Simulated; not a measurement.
Level of theory: DFT PBE, scalar-relativistic, plane waves, PAW. All cells share a 420 eV cutoff and Γ-centred k meshes spaced about 0.3 Å⁻¹ or finer (0.25 for metals, 2π included). No spin polarisation.

These are static total energies at zero pressure.

Two relaxed structures of Zn₅Cd₂Te:

A.

```xyz
8
Lattice="4.4871 0.0000 0.0000 -2.2436 3.8859 0.0000 0.0000 0.0000 10.4235" Properties=species:S:1:pos:R:3 pbc="T T T"
Zn    1.4946    2.5883    3.7107
Zn    3.7378    1.2975    3.7107
Zn    1.4983    0.0002    3.7107
Zn    0.0000    0.0000    8.0239
Zn    2.2436    1.2953    1.3243
Cd    2.2436    1.2953    6.2300
Cd    0.0000    2.5906    7.5113
Te    0.0000    0.0000    0.2800
```

B.

```xyz
8
Lattice="4.6183 0.0000 0.0000 -2.3091 3.9996 0.0000 0.0000 0.0000 9.5464" Properties=species:S:1:pos:R:3 pbc="T T T"
Zn    1.5376    2.6994    3.7232
Zn   -0.7974    3.9815    3.7232
Zn   -0.7402    1.3182    3.7232
Zn    0.0000    0.0000    6.8908
Zn    0.0000    2.6664    6.1868
Cd    2.3091    1.3332    6.3362
Cd    2.3091    1.3332    1.2188
Te    0.0000    0.0000    0.0828
```

Problem. Which form is favoured at zero pressure, and by what margin per atom?

Solution. B is lower, by 21 meV/atom. A has space group P3 (No. 143), 22.7 Å³/atom and no gap on its mesh; B has space group P3 (No. 143), 22.0 Å³/atom and no gap. The denser one is the lower, and pressure would at first widen the difference. In A, Zn on a site of symmetry 1 is surrounded by 6 Zn at 2.59–2.60 Å, 1 Zn at 2.82 Å and 1 Cd at 2.93 Å; Cd on its first site has 3 Cd at 2.89 Å, 3 Zn at 2.93 Å and 3 Zn at 3.15 Å; Te is surrounded by 4 Zn at 2.68–2.79 Å; 3 more sites not described. In B, Zn on a site of symmetry 1 is surrounded by 6 Zn at 2.62–2.72 Å, 1 Zn at 2.90 Å and 2 Cd at 2.96–3.05 Å; around Cd on its first site lie 6 Zn at 2.67–2.72 Å and 3 Zn at 3.05 Å; Te has 1 Zn at 2.74 Å and 3 Cd at 2.90 Å; 3 more sites not described. Both come from trial cells of a structure search.

The k mesh leaves some 4 meV/atom of noise in the energy of each metallic cell. Spin–orbit coupling, which can matter for Te, is left out. With atoms moved at random, A and B came back.

Wall time of the runs, where recorded: PBE cell relaxation (2 runs, 8 atoms), 6.3 to 9.3 min each on one thread; PBE phonon run, 20 min on 3 threads. They ran on Intel Xeon 6975P-C (Granite Rapids). Launch command of the longest: `dft run input.yaml --threads 3 --pin off --max-ram 7680MiB --backend cpu --events-out ev --progress --plain --runs-dir out`. This isn't a like-for-like benchmark. The hosts were shared, so the times are rough. The program was a development build.
